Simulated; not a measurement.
The cell below belongs to a search over invented structures; it isn't taken from experiment.

Input and command of a plane-wave DFT calculation:

```yaml
crystal:
  lattice:
    - [2.34859199, -3.66497928, 0.0]
    - [2.34859199, 3.66497928, 0.0]
    - [-0.85816673, 0.0, 3.74960973]
  atoms:
    - { symbol: Be, position: [0.81660402, 0.18339598, 0.0] }
    - { symbol: Cd, position: [0.12023823, 0.87976177, 0.0] }
    - { symbol: Cd, position: [0.36428847, 0.63571153, 0.5] }
    - { symbol: O, position: [0.52729961, 0.47270039, 0.0] }
basis:
  ecutwfc: 420
kpoints:
  mp_grid: { grid: [5, 5, 5] }
hamiltonian:
  xc: pbe
scf:
  occupations: { method: gaussian, width: 0.2 }
  lower_state_search: "off"
output:
  forces: true
  stress: true
  eigenvalues: true
relax:
  adjacent_minimum: "off"
  f_tol: 0.08
  max_steps: 16
  cell: { stress_tol: 0.8 }
```

```bash
dft run input.yaml --threads 1 --pin off --max-ram 2560MiB --backend cpu --events-out ev --progress --plain --runs-dir out
```

Processor: Intel(R) Xeon(R) Processor @ 2.70GHz, 1 thread, on a host shared with other jobs.

**Question.** How long does it run, and how much memory does it take?

**Answer.** About 90 s, peak memory 0.43 GiB. It solves 29 bands at 39 k points (after reduction by symmetry) with about 1393 plane waves (on the last cell), in 83 SCF iterations over 12 ionic steps.
